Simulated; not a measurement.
An input:

```yaml
crystal:
  lattice:
    - [-3.2683605269, 3.2655263235, 1.3235341713]
    - [3.2655263235, -3.2683605269, 1.3235341713]
    - [1.6616498967, 1.6616498967, -1.3287250202]
  atoms:
    - { symbol: Pd, position: [0.9999420594, 5.79406e-05, 0.0], spin: 0.5, spin_axis: [0, 0, 1] }
    - { symbol: Pd, position: [0.7500579406, 0.2499420594, 0.5], spin: -0.5, spin_axis: [0, 0, 1] }
hamiltonian:
  xc: lda
  pseudopotentials:
    kind: paw_fr
    paw:
      Pd: "pseudopotentials/Pd.paw"
basis:
  ecutwfc: 420
  fft_grid_basis: typed
kpoints:
  mp_grid: { grid: [14, 14, 13], shift: [0, 0, 0] }
magnetization:
  noncollinear: true
  spin_orbit: true
scf:
  occupations: { method: fermi_dirac, width: 0.05 }
output:
  write_density: true
  write_potential: true
  elf: true
  volumetric_format: npy
```

and its output:

```
Warning: the record states the generating functional pbe (its physics header spells it `PBE`), which answers neither for hamiltonian.xc's functional nor for the lda family's — results may be inconsistent (PPs are generated against a specific XC)
Engine: dft, x86_64-unknown-linux-gnu
Pseudopotentials: kind: paw_fr
Pseudopotential: Pd, paw_fr, valence charge 18, recommended cutoff 420 eV (normal) 
Functional definition: SPW92
  exchange = slater_x
  correlation = pw_c
Crystal: 2 atoms, lattice volume = 28.715 Å³
Basis set: ecut = 420 eV, 569 PW (Γ)
Bands: 44, of which v1, the nominal top of the filled ones, is band 36 counted from 1 (35 counted from 0)
Symmetry: 2 space group operations + 2 with time reversal
Magnetic group: BNS 15.87 (UNI 94), of the structure as read, at distance tolerance 3.1e-5 Å
k-points: 1365 of 2548
Projection manifold: j_resolved (fully-relativistic pseudo-atomic orbitals)
Non-local potential: Pd, projectors of the file, l = 0: 2, l = 1: 4, l = 2: 4, l = 3: 2
PAW form: soft (Blöchl's): semilocal exchange-correlation on the pseudo side does not see the compensation charge
PAW frozen core: Pd, regenerated for the run's functional, and the local potential with it (the file was generated under x = pbe(κ = 0.804, μ = 0.2195149727645171), c = pbe(β = 0.06672455060314922))
PAW one-centre angular grid: Pd, 590 points (default); XC on 64 Gauss nodes
Initial density: superposition of atomic densities (chi_scale 0.1, normalization cell)
Starting moments: Σ|m| = 1 μB on 2 of 2 sites
Initial wavefunctions: pseudopotential atomic-orbital guess
Functional: x = slater, c = lda
SCF iter   1: F=—  HF=-13695.407897 eV  |F-HF|=—  |Δ(HF+E_count)|=         —  Δρ=1.73e-1  dr2=8.34e0  dr2_m=1.79e-1  ethr=3.10e-3  |M|=7.89e-18 ∫|m|=2.93e-1 μB  |m|>n=0.0e0 m-floor=0.0e0 τ_xc=4.3e-34  β_m=0.30  ⟨swp⟩=8.2  Hψ=300068  notcnv=0  defer=246
spin=Noncollinear: Kerker preconditioning applied to the charge; magnetization (m_x, m_y, m_z) channels mix plain (no charge-response kernel on spin).
SCF iter   2: F=—  HF=-13693.831215 eV  |F-HF|=—  |Δ(HF+E_count)|=    1.58e0  Δρ=1.02e-1  dr2=2.86e0  dr2_m=1.03e-1  ethr=3.10e-3  |M|=3.20e-17 ∫|m|=2.51e-1 μB  |m|>n=0.0e0 m-floor=0.0e0 τ_xc=4.4e-21  β_m=0.30  ⟨swp⟩=2.0  Hψ=104807  notcnv=0  defer=2566
SCF iter   3: F=—  HF=-13693.022980 eV  |F-HF|=—  |Δ(HF+E_count)|=   8.08e-1  Δρ=3.22e-2  dr2=1.11e-1  dr2_m=5.86e-2  ethr=3.10e-3  |M|=1.28e-17 ∫|m|=2.17e-1 μB  |m|>n=0.0e0 m-floor=0.0e0 τ_xc=5.6e-21  β_m=0.30  ⟨swp⟩=2.7  Hψ=106612  notcnv=0  defer=2574
SCF iter   4: F=—  HF=-13693.014272 eV  |F-HF|=—  |Δ(HF+E_count)|=   8.71e-3  Δρ=2.40e-2  dr2=1.58e-2  dr2_m=3.79e-2  ethr=3.08e-4  |M|=2.02e-17 ∫|m|=1.77e-1 μB  |m|>n=0.0e0 m-floor=0.0e0 τ_xc=5.9e-21  β_m=0.30  ⟨swp⟩=2.0  Hψ=122622  notcnv=0  defer=2966
SCF iter   5: F=—  HF=-13693.015181 eV  |F-HF|=—  |Δ(HF+E_count)|=   9.09e-4  Δρ=1.91e-2  dr2=1.18e-3  dr2_m=2.41e-2  ethr=4.38e-5  |M|=9.87e-19 ∫|m|=1.46e-1 μB  |m|>n=0.0e0 m-floor=0.0e0 τ_xc=5.3e-21  β_m=0.30  ⟨swp⟩=2.0  Hψ=90292  notcnv=0  defer=2966
SCF iter   6: F=—  HF=-13693.017284 eV  |F-HF|=—  |Δ(HF+E_count)|=   2.10e-3  Δρ=1.54e-2  dr2=7.15e-5  dr2_m=1.57e-2  ethr=3.26e-6  |M|=1.18e-17 ∫|m|=1.20e-1 μB  |m|>n=0.0e0 m-floor=0.0e0 τ_xc=4.5e-21  β_m=0.30  ⟨swp⟩=2.6  Hψ=99604  notcnv=0  defer=2966
...
SCF 1 converged in 14 iterations: F = -13693.022884 eV  dr2 = 9.08e-12
SCF converged after 14 iterations
Magnetization: |M| = 0.0000 μB,  M = (+0.0000, -0.0000, -0.0000) μB
Absolute magnetization: 0.0000 μB (∫|m|, with the PAW one-centre terms)
  site 0: m = (+0.0000, +0.0000, -0.0000) μB, |m| = 0.0000 μB  (R = 1.09 Å)
  site 1: m = (-0.0000, -0.0000, +0.0000) μB, |m| = 0.0000 μB  (R = 1.09 Å)
Free energy (F): -13693.022884 eV
Harris-Foulkes:  -13693.022884 eV  (|F-HF|=1.82e-12)
Internal energy: -13692.991609 eV  (E = F + TS)
E sigma→0 (E₀):  -13693.007246 eV
Entropy (-TS):   -0.031275 eV (-15.638 meV/atom)
Fermi energy:    20.240644 eV
--- Per-component energies (eV) ---
  E_band       = -262.942172
  E_kinetic    = 1028.690490
  E_local      = -3443.030077  (includes V_loc(G=0)·N_el)
  E_nonlocal   = 443.353442
  E_hartree    = 1397.352178
  E_xc         = -336.219698
  E_vxc        = -423.791136  (∫ρ·V_xc dr)
  E_paw        = -7248.194899  (= ΣΔE_a)
  E_vpaw       = -662.869541  (= ΣTr[D̂ρ^β])
  E_aug_tail   = 0.000415  (compensation charges beyond the density's cutoff)
  E_ewald      = -5536.312078
  E_core_change = 1.368619  (= ΣΔE_core)
  E_smearing   = -0.031275  (= −TS)
  E_closure    = -0.000000  (closes the sum)
  Σ components = -13693.022884   (vs F -13693.022884, Δ=0.00e0)
--- Band table (eV; the first three rows and the last of 1365) ---
  k-point 0: bands = ["-63.8561", "-63.8561", "-63.7990", "-63.7990", "-32.7130", "-32.7130", "-32.5639", "-32.5639", "-28.2891", "-28.2891", "-28.0271", "-28.0271", "-27.9898", "-27.9898", "-27.9444", "-27.9444", "12.7318", "12.7318", "14.6297", "14.6297", "16.4523", "16.4523", "17.0088", "17.0088", "17.4294", "17.4294", "17.6722", "17.6722", "17.8407", "17.8407", "18.2724", "18.2724", "19.3430", "19.3430", "19.3573", "19.3573", "20.2274", "20.2274", "20.6085", "20.6085", "26.9043", "26.9043", "37.3680", "37.3680"]
  k-point 1: bands = ["-63.8524", "-63.8524", "-63.7970", "-63.7970", "-32.7173", "-32.7173", "-32.5732", "-32.5732", "-28.2896", "-28.2896", "-28.0415", "-28.0415", "-28.0074", "-28.0074", "-27.9502", "-27.9502", "12.9337", "12.9337", "14.7977", "14.7977", "16.4590", "16.4590", "16.9074", "16.9074", "17.4781", "17.4781", "17.7827", "17.7827", "17.8876", "17.8876", "18.1657", "18.1657", "19.0969", "19.0969", "19.3304", "19.3304", "19.4040", "19.4040", "21.8886", "21.8886", "26.8971", "26.8971", "37.2013", "37.2013"]
  k-point 2: bands = ["-63.8422", "-63.8422", "-63.7917", "-63.7917", "-32.7293", "-32.7293", "-32.5993", "-32.5993", "-28.2923", "-28.2923", "-28.0803", "-28.0803", "-28.0557", "-28.0557", "-27.9651", "-27.9651", "13.5043", "13.5043", "15.2465", "15.2465", "16.3975", "16.3975", "16.6392", "16.6392", "17.5395", "17.5395", "17.9363", "17.9363", "18.0068", "18.0068", "18.1547", "18.1547", "18.2379", "18.2379", "19.2940", "19.2940", "19.3763", "19.3763", "23.5111", "23.5111", "26.9002", "26.9002", "36.0701", "36.0701"]
  k-point 1364: bands = ["-63.8348", "-63.8348", "-63.7856", "-63.7856", "-32.7420", "-32.7420", "-32.6182", "-32.6182", "-28.2932", "-28.2932", "-28.1185", "-28.1185", "-28.0929", "-28.0929", "-27.9744", "-27.9744", "13.9162", "13.9162", "15.4324", "15.4324", "16.5453", "16.5453", "16.7522", "16.7522", "17.2025", "17.2025", "17.5375", "17.5375", "17.8729", "17.8729", "18.2255", "18.2255", "18.6033", "18.6033", "19.1226", "19.1226", "19.7076", "19.7076", "24.1876", "24.1876", "26.9371", "26.9371", "36.6645", "36.6645"]
```

Command:

```sh
dft run input.yaml --threads 2 --pin off --max-ram 5120MiB --backend cpu --events-out ev --progress --plain --runs-dir out
```

On 2 threads of AMD EPYC 7R43 64-Core Processor (Zen 3) (shared host) this took about 520 s of wall time and 1000 s of CPU time, with 2.5 GiB at the peak.
